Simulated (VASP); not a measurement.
# CH₃: hyperfine tensors, by potentials

CH₃, molecule in box, 4 atoms in the cell.

| Potentials | Contact coupling of H (MHz) | Contact coupling of C (MHz) | Time (s) |
|---|---|---|---|
| C, H | -65.9 | 71.7 | 109 |
| C_GW, H_GW | -65.9 | 74.3 | 108 |
| C_h, H_h | -64.7 | 75.9 | 104 |

## Input of the first row

INCAR:
```
SYSTEM = H3C
ALGO = Normal
EDIFF = 1E-7
ENCUT = 900
GGA = PE
ISMEAR = 0
ISPIN = 2
LASPH = .TRUE.
LCHARG = .FALSE.
LHYPERFINE = .TRUE.
LORBIT = 11
LREAL = .FALSE.
LWAVE = .FALSE.
MAGMOM = 0.25 0.25 0.25 0.25
NELM = 120
NGYROMAG = 10.7084 42.5775
NUPDOWN = 1
PREC = Accurate
SIGMA = 0.01
```

KPOINTS:
```
k-points
0
Gamma
  1 1 1
```

POSCAR:
```
H3C
1.0
   10.0000000000      0.0000000000      0.0000000000
    0.0000000000     10.0000000000      0.0000000000
    0.0000000000      0.0000000000      9.0000000000
C H
1 3
Direct
    0.4809468943      0.4911230966      0.5001938764
    0.5879896758      0.4728642958      0.5039651933
    0.4118030321      0.4074739490      0.4946663818
    0.4430833978      0.5929256586      0.5018765484
```

Commands:
```
cat potpaw_PBE.64/C/POTCAR potpaw_PBE.64/H/POTCAR > POTCAR
mpirun -np 4 vasp_gam > vasp.out
```

Changes of the last row against the first:
```
- cat potpaw_PBE.64/C/POTCAR potpaw_PBE.64/H/POTCAR > POTCAR
+ cat potpaw_PBE.64/C_h/POTCAR potpaw_PBE.64/H_h/POTCAR > POTCAR
```

VASP 6.6.1 took 109 s on 4 cores (Intel Xeon Platinum 8259CL @ 2.50GHz (Skylake/Cascade Lake)), a shared host.
